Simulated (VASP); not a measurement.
# Settings for CdS: band structure

CdS, P6_3mc (no. 186), 4 atoms in the cell. AM05; PAW potentials Cd, S (PBE set). VASP 6.6.1.

Wanted: band energies at the path's corners within 0.1 eV; smallest gap over path and mesh within 0.05 eV.

What the run is for: bands; Route: KPOINTS_OPT.

Caution: the series after EDIFF ran at its loose choice, so their scatter is partly unfinished convergence.

Band energies at the path's corners: the two highest filled and two next bands alone, counted from the valence top.

POSCAR:
```
CdS
1.0
    4.1500000000      0.0000000000      0.0000000000
   -2.0750000000      3.5940054257      0.0000000000
    0.0000000000      0.0000000000      6.7370000000
Cd S
2 2
Direct
    0.6666666667      0.3333333333      0.5000000000
    0.3333333333      0.6666666667      0.0000000000
    0.6666666667      0.3333333333      0.8750000000
    0.3333333333      0.6666666667      0.3750000000
```

The series start from Plane-wave cutoff (eV): 320; k-point mesh: 5 × 5 × 3; Electronic threshold (eV): 1e-6; Precision mode (PREC): Accurate; Bands in all (NBANDS): 32; Aspherical gradient terms in the spheres (LASPH): yes. Each series keeps the choices made before it, and each single choice may use up half of a tolerance.

## Plane-wave cutoff (eV)

| Plane-wave cutoff (eV) | Band energies at the path's corners, largest deviation (eV) | Smallest gap over path and mesh (eV) |
|---|---|---|
| 220 | 0.04 | 1.156 |
| 280 | 0.01 | 1.173 |
| 320 | 0.01 | 1.173 |
| 360 | 0.00 | 1.176 |
| 440 | 0.00 | 1.180 |
| 550 (reference) | 0.00 | 1.181 |

Chosen: 220, the loosest value from which every tighter one stays within half of the tolerance.

## k-point mesh

| k-point mesh | Band energies at the path's corners, largest deviation (eV) | Smallest gap over path and mesh (eV) | Time (s) |
|---|---|---|---|
| 2 × 2 × 1 | 0.11 | 1.083 | 39 |
| 3 × 3 × 2 | 0.03 | 1.137 | 45 |
| 4 × 4 × 2 | 0.01 | 1.151 | 48 |
| 5 × 5 × 3 | 0.00 | 1.156 | 42 |
| 6 × 6 × 4 | 0.00 | 1.157 | 61 |
| 8 × 8 × 4 (reference) | 0.00 | 1.157 | 70 |

Chosen: 3 × 3 × 2.

## Electronic threshold (eV)

| Electronic threshold (eV) | Band energies at the path's corners, largest deviation (eV) | Smallest gap over path and mesh (eV) | Time (s) |
|---|---|---|---|
| 0.001 | 0.00 | 1.131 | 18 |
| 0.0001 | 0.00 | 1.137 | 22 |
| 1e-5 | 0.00 | 1.137 | 24 |
| 1e-6 | 0.00 | 1.137 | 27 |
| 1e-7 (reference) | 0.00 | 1.137 | 29 |

Chosen: 0.001.

## Precision mode (PREC)

| Precision mode (PREC) | Band energies at the path's corners, largest deviation (eV) | Smallest gap over path and mesh (eV) | Time (s) |
|---|---|---|---|
| SingleN | 0.03 | 1.151 | 11 |
| Normal | 0.01 | 1.134 | 10 |
| Accurate (reference) | 0.00 | 1.131 | 18 |

Chosen: SingleN.

## Bands in all (NBANDS)

| Bands in all (NBANDS) | Band energies at the path's corners, largest deviation (eV) | Smallest gap over path and mesh (eV) | Time (s) |
|---|---|---|---|
| 20 | 0.01 | 1.147 | 7.7 |
| 21 | 0.01 | 1.147 | 7.9 |
| 22 | 0.01 | 1.147 | 7.9 |
| 24 | 0.01 | 1.149 | 8.6 |
| 32 | 0.02 | 1.151 | 11 |
| 42 (reference) | 0.00 | 1.145 | 11 |

Chosen: 20.

## Aspherical gradient terms in the spheres (LASPH)

| Aspherical gradient terms in the spheres (LASPH) | Band energies at the path's corners, largest deviation (eV) | Smallest gap over path and mesh (eV) | Time (s) |
|---|---|---|---|
| no | 0.00 | 1.147 | 4.4 |
| yes (reference) | 0.00 | 1.147 | 7.7 |

Chosen: no.

## All choices together

| Input | Band energies at the path's corners, largest deviation (eV) | Smallest gap over path and mesh (eV) |
|---|---|---|
| the program's defaults (naive) | 0.01 | 1.161 |
| chosen settings | 0.04 | 1.147 |
| reference settings throughout | 0.00 | 1.183 |

The tolerance is met.

## The input

INCAR:
```
GGA = AM ; ISMEAR = 0
SIGMA = 0.03 ; LWAVE = F
LCHARG = F ; NBANDS = 20
PREC = SingleN ; LASPH = F
LREAL = F ; ALGO = Normal
EDIFF = 0.001 ; NELM = 120
GGA_COMPAT = F ; ENCUT = 220
EFERMI = MIDGAP
```

KPOINTS:
```
Automatic mesh
0
Gamma
  3 3 2
  0 0 0
```

KPOINTS_OPT:
```
path GMKGALHA,LM,KH
5
line-mode
reciprocal
 0.0000000000  0.0000000000  0.0000000000  G
 0.5000000000  0.0000000000  0.0000000000  M

 0.5000000000  0.0000000000  0.0000000000  M
 0.3333333333  0.3333333333  0.0000000000  K

 0.3333333333  0.3333333333  0.0000000000  K
 0.0000000000  0.0000000000  0.0000000000  G

 0.0000000000  0.0000000000  0.0000000000  G
 0.0000000000  0.0000000000  0.5000000000  A

 0.0000000000  0.0000000000  0.5000000000  A
 0.5000000000  0.0000000000  0.5000000000  L

 0.5000000000  0.0000000000  0.5000000000  L
 0.3333333333  0.3333333333  0.5000000000  H

 0.3333333333  0.3333333333  0.5000000000  H
 0.0000000000  0.0000000000  0.5000000000  A

 0.5000000000  0.0000000000  0.5000000000  L
 0.5000000000  0.0000000000  0.0000000000  M

 0.3333333333  0.3333333333  0.0000000000  K
 0.3333333333  0.3333333333  0.5000000000  H
```

Commands:
```
cat potpaw_PBE.64/Cd/POTCAR potpaw_PBE.64/S/POTCAR > POTCAR
mpirun -np 1 vasp_std > vasp.out
```

The naive input happens to agree within the tolerance here, in 35 s.

Limits: AM05 gaps are mostly well below measured ones; 5 points a segment give these numbers, but are too few to draw the bands.

The chosen input took VASP 6.6.1 4.4 s on 1 core (Intel Xeon Platinum 8259CL @ 2.50GHz (Skylake/Cascade Lake)), a shared host.

## An input that fails: damping step far too long

It ends without the result that was asked for.

Changes against the starting input:
```
- ALGO = Normal
- NELM = 120
+ ALGO = Damped
+ NELM = 56
+ TIME = 4.0
```
